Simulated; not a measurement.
**Rb₂O (Fm-3m): one-shot GW input and result**

Method: G0W0@PBE, plasmon-pole screening, hard PAW set made for 700 eV-dev.

Input files:

```yaml
crystal:
  lattice:
    - [0.0, 3.033, 3.033]
    - [3.033, 0.0, 3.033]
    - [3.033, 3.033, 0.0]
  atoms:
    - { symbol: O, position: [0.0, 0.0, 0.0] }
    - { symbol: Rb, position: [0.25, 0.25, 0.25] }
    - { symbol: Rb, position: [0.75, 0.75, 0.75] }
basis:
  precision: f64
  xc_grid: 2
  ecutwfc: 700
  ecutrho_ratio: 4
kpoints:
  mp_grid: { grid: [4, 4, 4], shift: [0, 0, 0] }
hamiltonian:
  xc: pbe
  dispersion: none
  pseudopotentials:
    kind: paw
    paw:
      O: "pseudopotentials/O.paw"
      Rb: "pseudopotentials/Rb.paw"
magnetization:
  spin_polarized: false
scf:
  lower_state_search: "off"
  max_iter: 200
  occupations: { method: fixed }
  convergence: { dr2_threshold: "1e-10 eV" }
output: {}
gw:
  n_empty_bands: 359
  ecut_chi: 200
  ecutfock_ratio: 2
  qp_bands: [v10, c2]
  plasmon_pole_fit_frequency: 14.06
```

Levels count from the highest filled Kohn-Sham level listed; ε_QP = ε_KS + Z(Σ − Vxc). VB is the top filled band, CB the lowest empty one. Points in brackets are given in fractions of the reciprocal vectors.

```
              k  band  ε_KS (eV)  Σx − Vxc (eV)  Σc (eV)     Z  ε_QP (eV)
              Γ    VB      -1.34          -5.14     4.01  0.75      -2.19
              Γ    CB       2.73           4.04    -3.71  0.84       3.01
(0, -0.5, -0.5)    VB       0.00          -5.11     4.19  0.75      -0.68
              Γ  VB-3      -9.33          -5.43     2.98  0.82     -11.33
              Γ  VB-6     -11.18          -5.91     3.25  0.79     -13.27
              Γ  CB+1       4.51           5.06    -3.95  0.84       5.45
```

The gap (from k = (0, -0.5, -0.5) to Γ) opens from 2.73 eV to 3.69 eV.

Electronic (ion-clamped) dielectric constant on this mesh, from the head of the inverse dielectric matrix: 3.8.

The cell is a model at fixed atoms and needn't be the relaxed known crystal. Spin-orbit coupling is left out. The mesh is coarse, so these are values at the stated settings, not converged ones. Band sums or response are cut, so the gap isn't at its basis limit. The gap is read on the mesh, and the crystal's band edges can lie off it.
